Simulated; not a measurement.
# Structure optimisation: platinum, bcc

The calculation used DFT, PBE, plane waves (420 eV) with PAW, scalar-relativistic.

k-point mesh 14×14×14, Fermi-Dirac smearing 0.05 eV, starting moments 1.00 μB. Cell and atoms relax.

Starting structure:

```
CELL_PARAMETERS angstrom
-1.55688 1.55688 1.55688
1.55688 -1.55688 1.55688
1.55688 1.55688 -1.55688
ATOMIC_POSITIONS crystal
Pt 0.00000 0.00000 0.00000
```

Task: What cell does the relaxation end in?

Result: Im-3m with a = 3.164 Å; 15.84 Å³ per atom against 15.09 at the start (4.9 %).

Task: How much energy does the relaxation gain?

Result: 28.8 meV per atom.

Task: Which magnetic state does it end in?

Result: non-magnetic.

A run of the PBE relaxation behind this needed 8.7 s of wall time on 2 threads of Arm Neoverse V2, with a peak memory of 0.28 GiB. The host was shared, and the program was a development build.
